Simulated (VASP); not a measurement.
Wanted: the native input for a VASP 6.6.1 run.

```yaml
Task: work function
Functional: PBE
Potentials_or_basis: VASP PAW PBE potentials, release 64 (Rh_pv)
Cutoff: 520 eV
k_mesh: 11 × 11 × 1
Occupations: gaussian, width 0.05 eV
Spin: no spin polarisation
Dipole_correction: yes
Further_INCAR_settings: ALGO = Normal; EDIFF = 1e-06
```

The structure of Rh lies in POSCAR:

```
Rh
1.0
    2.4265300000      0.1231000000      0.0000000000
   -0.2893500000      2.4123600000      0.0000000000
    0.0000000000      0.0000000000     23.8000000000
Rh
1
Direct
    0.5000000000      0.5000000000      0.2941200000
```

The cell was built by a generator and needn't be a form met in nature.

One way to write it, as run:

INCAR

```
ALGO = Normal
DIPOL = 0.5 0.5 0.294
EDIFF = 1E-6
ENCUT = 520
GGA = PE
IDIPOL = 3
ISIF = 2
ISMEAR = 0
LASPH = T
LCHARG = T
LDIPOL = T
LELF = T
LREAL = F
LVACPOTAV = T
LVHAR = T
LWAVE = F
NELM = 60
PREC = Accurate
SIGMA = 0.05
```

KPOINTS

```
k-points
0
Gamma
  11 11 1
```

Potentials or basis: VASP PAW PBE potentials, release 64 (Rh_pv).

The run is started by

```bash
$ cat potpaw_PBE.64/Rh_pv/POTCAR > POTCAR
$ mpirun -np 1 vasp_std > vasp.out
```

It gave:

```yaml
Band_gap_on_the_k_mesh: none (metal or under the smearing width)
Work_function_of_the_upper_face: 5.53 eV
Work_function_of_the_lower_face: 5.53 eV
```

It took 61 s on 1 thread of AMD EPYC 7R13 Processor (Zen 3), with other jobs on the host, peak memory 0.21 GiB.
